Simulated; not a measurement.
## What a change of settings does to a run on Rb3Bi

The cell was built from the D03 type and relaxed in the same program, and has space group Fm-3m; it needn't be a known or the stable phase.

First run: DFT, PBE, PAW with the program's default frozen-core files, scalar-relativistic.

Command: `dft run input.yaml --threads 1 --pin off --max-ram 3072MiB --backend cpu --events-out ev --progress --plain --runs-dir out` The run took about 45 s on 1 thread of a shared machine.

```yaml
crystal:
  lattice:
    - [0.0, 4.5680538949, 4.5680538949]
    - [4.5680538949, 0.0, 4.5680538949]
    - [4.5680538949, 4.5680538949, 0.0]
  atoms:
    - { symbol: Bi, position: [0.0, 0.0, 0.0] }
    - { symbol: Rb, position: [0.5, 0.5, 0.5] }
    - { symbol: Rb, position: [0.25, 0.25, 0.25] }
    - { symbol: Rb, position: [0.75, 0.75, 0.75] }
kpoints:
  mp_grid: { grid: [7, 7, 7] }
  band_path:
    path:
      - [0.0, 0.0, 0.0]
      - [0.5, 0.0, 0.5]
      - [0.625, 0.25, 0.625]
      - [0.375, 0.375, 0.75]
      - [0.0, 0.0, 0.0]
      - [0.5, 0.5, 0.5]
      - [0.5, 0.25, 0.75]
      - [0.5, 0.0, 0.5]
    npoints: 8
scf:
  occupations: { method: fermi_dirac, width: 0.05 }
hamiltonian:
  xc: pbe
  pseudopotentials: { kind: paw }
output:
  forces: true
  stress: true
  eigenvalues: true
  efg: { contact_densities: true }
  populations: true
  bader: true
  dos: { projected: true, de: 0.2, e_range: [-14, 8] }
  write_density: true
  write_potential: true
  elf: true
  volumetric_format: npy
```

Result: converged; pressure 0.03 GPa; a gap of under 0.03 eV on the k mesh; 6 SCF iterations.

Spin–orbit coupling is left out, though it moves levels of the heavy atoms by tenths of an eV or more.

The input is then changed:

```diff
@@ -24,7 +24,8 @@
 scf:
   occupations: { method: fermi_dirac, width: 0.05 }
+  eigensolver: { kind: davidson }
 hamiltonian:
   xc: pbe
-  pseudopotentials: { kind: paw }
+  pseudopotentials: { kind: paw_fr }
 output:
   forces: true
@@ -33,9 +34,8 @@
   efg: { contact_densities: true }
   populations: true
-  bader: true
-  dos: { projected: true, de: 0.2, e_range: [-14, 8] }
-  write_density: true
-  write_potential: true
-  elf: true
-  volumetric_format: npy
+magnetization:
+  noncollinear: true
+  spin_orbit: true
+basis:
+  precision: f64
```

(1) Predict the outcome of the changed run.

Results:

(1) It converged; pressure 0.21 GPa; no gap on the k mesh; 9 SCF iterations.
